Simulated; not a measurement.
# B started on a Cs site and B started on a Cs site, 9.96 Å apart on the ideal sites in cubic perovskite CsSnBr3, 40 atoms, charge 0

All numbers come from an electronic-structure code (PAW, plane waves, no spin–orbit coupling) at the single k point (¼, ¼, ¼) without its symmetry partners. The atoms were relaxed with PBEsol in a fixed cell; other functionals are single points on those atoms unless said otherwise. The valence top and gap of the host come from its small cell on a dense mesh, with the band extrema sought between the mesh points, lined up by the mean potential, PBEsol gap 0.17 eV, HSE06 gap 0.65 eV.

Cell: a = 11.500 Å, b = 11.500 Å, c = 11.500 Å, α = 90.00°, β = 90.00°, γ = 90.00°.

Nearest atoms after relaxation, from the placed atom (for vacancies from the middle of the vacant sites): Br at 2.28 Å, Br at 2.47 Å, Br at 2.53 Å, Sn at 3.38 Å.

Chemical potentials μ are those of reference phases of the elements at zero temperature by the same functional (the usual solids, diamond for C, grey Sn, and the molecules H2, N2, O2, F2, Cl2, Br2 and S8).

```
functional  E(defect) − E(host) − Σ nμ + q·E_VBM (eV)  monopole (eV)  alignment (eV)  formation energy at E_F = VBM (eV)  moment (μB)             wall time, shared host
    PBEsol                                      14.60           0.00            0.00                               14.60  0 (no spin)  39 s on NVIDIA GB300 (relaxation)
```

(1) Estimate the formation energy and moment that HSE06 gives on these atoms.

HSE06 one-electron levels near the gap (the ten most localised at most), from the host's valence top:

```
level (eV)  spin  filling  atoms sharing it  element of the atom with most weight
      0.57  both     0.00              13.9                                spread
      0.73  both     0.00              14.3                                spread
      0.81  both     0.00              11.5                                    Sn
      0.90  both     0.00              14.3                                spread
```

All elements are taken at their own reference at once; growth conditions shift these energies, within the limits that competing phases set.

The ideal cubic host may itself distort, and that gain is in these energies.

One k point and a cell of this size can leave errors of several tenths of an eV in such numbers.

## Answers

(1) 14.98 eV at E_F = VBM, moment 0 (no spin).
